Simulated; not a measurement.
# What DFT gives for KPSe2

```
P Se K
1.0
     0.00000    6.00422    0.00000
     6.65611   -3.00211    0.00000
     2.36216    0.00000   -5.53347
P Se K
2 4 2
Direct
  0.56712 0.56902 0.66451
  0.00190 0.56902 0.16451
  0.52784 0.48830 0.26396
  0.96046 0.48830 0.76396
  0.75356 0.97984 0.50724
  0.22628 0.97984 0.00724
  0.74100 0.00000 0.99900
  0.25900 0.00000 0.49900
```

The numbers come from plane-wave PAW DFT: PBE, no spin polarisation, 420 eV, 6×6×5 Γ-centred k points, fermi-dirac occupations (width 0.1 eV). Nothing was relaxed.

Q: What does the stress say?

A: The pressure is -1.3 GPa (compression positive), so with the atoms held at these fractions the cell would first shrink; the forces are large, so a full relaxation may end otherwise. The principal stresses -4.6, 0.3, 0.5 GPa differ, so its shape would change too.

Q: How is the charge shared?

A: Bader charges in e: K +0.73, P +0.23, Se -0.61 to -0.36. In the mean K gives up most and Se takes most.

Q: Is it stable against the elements?

A: -0.22 eV an atom against the elements' usual phases (free molecules for gases, crystals otherwise, with no correction for O₂ or N₂), so it is bound against them; other compounds may still compete. Relaxing would lower it.

Q: Is there a gap?

A: Counting bands on this mesh leaves a gap of 0.25 eV, but it is narrow, so a finer mesh and a narrower smearing would have to settle it.

Origin: a known structure type with other elements, at an estimated volume, so it need not be a known compound. Caveats: atoms or cell far from equilibrium; the gap is not wide against the smearing.

The run behind this (8 atoms in its input) took 2.6 min on one thread (processor not recorded). The program was a development build.
